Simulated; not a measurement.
# Property card for Cs₂Se

These are results of DFT PBE, scalar-relativistic, plane waves, PAW, not measurements.

Settings: cutoff 420 eV, Γ-centred mesh 6×6×4 on the computed 3-atom cell, Gaussian smearing of 0.02 eV; no spin polarisation.

The structure is relaxed at this level of theory with its symmetry kept, and needn't be the ground state of this composition.

```cif
data_structure
_symmetry_space_group_name_H-M 'P 1'
_symmetry_Int_Tables_number 1
_cell_length_a 5.5131
_cell_length_b 5.5131
_cell_length_c 6.9497
_cell_angle_alpha 90.000
_cell_angle_beta 90.000
_cell_angle_gamma 120.000
_cell_volume 182.93
loop_
_atom_site_label
_atom_site_type_symbol
_atom_site_fract_x
_atom_site_fract_y
_atom_site_fract_z
_atom_site_occupancy
Cs1 Cs 0.33333 0.66667 0.22206 1
Cs2 Cs 0.66667 0.33333 0.77794 1
Se1 Se 0.00000 0.00000 0.00000 1
```

```json
{
  "Space group": "P-3m1 (No. 164)",
  "Volume per atom": "411.5 bohr³",
  "Formation energy from the elements' standard states (uncorrected)": "-0.985 eV/atom",
  "Kohn–Sham band gap": "1.20 eV",
  "Orbital (Löwdin) character of the top 1 eV of the valence band": "Se 4p 88 %",
  "Orbital (Löwdin) character of the lowest 1 eV of the conduction band": "Cs 6s 70 %, Se 4p 11 %, unprojected 9 %",
  "Electronic dielectric constant xx, yy, zz (independent particles)": "4.0, 4.0, 3.9",
  "Bader charge by site (e)": "Cs (2 in the cell) 0.71, Se (1 in the cell) -1.43"
}
```

Spin-orbit coupling is left out, which matters for the bands of heavy elements.

The cell was found from a structure generator's guess, not taken from experiment. Kohn–Sham gaps at this level usually fall short of measured ones. Löwdin shares on free-atom orbitals overweight diffuse shells in the empty bands.

Run times: 3 of the runs behind this (inputs of 3 atoms) took 3.6 to 42 s of wall time each, on one thread of AMD EPYC 9R45 (Zen 5). For example: PBE cell relaxation, 3.6 s; PBE single point, 19 s. Launch command: `dft run input.yaml --threads 1 --pin off --max-ram 2560MiB --backend cpu --events-out ev --progress --plain --runs-dir out`. Each time covers all that its run computed. The hosts were shared, and the program was a development build.
